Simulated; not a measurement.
## What a trial cell of Ga3I relaxes into

Computed with DFT PBE, scalar-relativistic, plane waves, PAW. Cutoff 420 eV, Γ-centred k mesh, Gaussian smearing, no spin polarisation in the final step.

The start puts Ga3I on the anti-ReO3 structure type (Pm-3m, No. 221), with I in place of Re, Ga in place of O, at a guessed volume.

```
CELL_PARAMETERS angstrom
4.93637 0.00000 0.00000
0.00000 4.93637 0.00000
0.00000 0.00000 4.93637
ATOMIC_POSITIONS crystal
Ga 0.50000 0.00000 0.00000
Ga 0.00000 0.50000 0.00000
Ga 0.00000 0.00000 0.50000
I 0.00000 0.00000 0.00000
```

Cell and atoms relax at zero pressure; the relaxation can't lower the symmetry of the start. After a coarse first stage the cell is made exact in the group found at 0.06 Å.

Energies over the elements count from the elements' standard structures at the same level, with no empirical corrections.

Q: Which crystal results?

A: It keeps Pm-3m (No. 221). The result has the ReO3 structure. Conventional cell: a = 6.187 Å. Ga is coordinated by 2 I at 3.09 Å; around I lie 6 Ga at 3.09 Å.

Space group Pm-3m (No. 221). a = 6.187 Å, b = 6.187 Å, c = 6.187 Å, α = 90.00°, β = 90.00°, γ = 90.00°
```tsv
atom	site	symmetry	x	y	z
Ga	3d	4/mm.m	0.5000	0.0000	0.0000
I	1a	m-3m	0.0000	0.0000	0.0000
```

Q: What are its volume, energy, density and gap?

A: The volume per atom is 59.21 Å³ and the density is 2.36 g/cm³. The energy over the elements is 0.71 eV/atom. The gap on the 8×8×8 mesh is 0 eV (a metal).

The final run used a 8×8×8 mesh on its 4-atom cell and 0.10 eV smearing. For metals, differences of a few meV/atom aren't resolved. Spin–orbit coupling is left out. A structure relaxed within its symmetry needn't be a true minimum. The steps took about 80 core-seconds in all.

Cost: 3 runs of about 1.3 core-minutes in all, on Arm Neoverse V2 (shared hosts).